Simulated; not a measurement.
All numbers below come from DFT PBE, scalar-relativistic, plane waves, PAW. All cells share a 420 eV cutoff and Γ-centred k meshes spaced at most about 0.3 Å⁻¹ (about 0.25 or finer for metals, 2π included). Collinear spin in cells that started with moments and kept them past the coarse steps, no spin elsewhere.

These are static total energies at zero pressure.

Two forms of TaBr4 were relaxed alike.

A. (site moments Ta 0.5 μB)

```
CELL_PARAMETERS angstrom
-4.15621 4.15621 4.15621
4.15621 -4.15621 4.15621
4.15621 4.15621 -4.15621
ATOMIC_POSITIONS crystal
Ta 0.00000 0.00000 0.00000
Br 0.00000 0.66371 0.00000
Br 0.33629 0.33629 0.33629
Br 0.00000 0.00000 0.66371
Br 0.66371 0.00000 0.00000
```

B. (site moments Ta 1.1 μB)

```
CELL_PARAMETERS angstrom
6.05530 0.00000 0.00000
-3.02765 5.24405 0.00000
0.00000 0.00000 5.04778
ATOMIC_POSITIONS crystal
Ta 0.00000 0.00000 0.50000
Br 0.00000 0.00000 0.00000
Br 0.50000 0.00000 0.50000
Br 0.00000 0.50000 0.50000
Br 0.50000 0.50000 0.50000
```

Question: Which would you expect to be lower, and how large is the difference?

Answer: A is lower, by 0.88 eV/atom. A has space group I-43m (No. 217), 57.4 Å³/atom and no gap on its mesh; B has space group P6/mmm (No. 191), 32.1 Å³/atom and no gap. Counting Br atoms around Ta (those within 1.25 times the shortest such distance or 1.15 times the sum of covalent radii; a plus sign parts nearer from farther groups), A has Ta 4 and B has Ta 2+6. Both come from invented guesses. A third cell relaxed alike, in C2/m, lies 115 meV/atom below the lower of the two.

No dispersion correction is applied, so the spacing and binding between layers, chains or molecules are poorly described (I-43m), and this can change margins and order among such cells. Spin–orbit coupling, which can matter for Ta, is left out. Another magnetic order may lie lower. Cells relaxed within their symmetry can be saddle points.

Run times: 3 of the runs behind this (PBE cell relaxation; inputs of 5 atoms) needed 47 s to 16 min of wall time each, on one thread of Arm Neoverse V1. Launch command: `dft run input.yaml --threads 1 --pin off --max-ram 2560MiB --backend cpu --events-out ev --progress --plain --runs-dir out`. The hosts were shared with other jobs. The program was a development build.
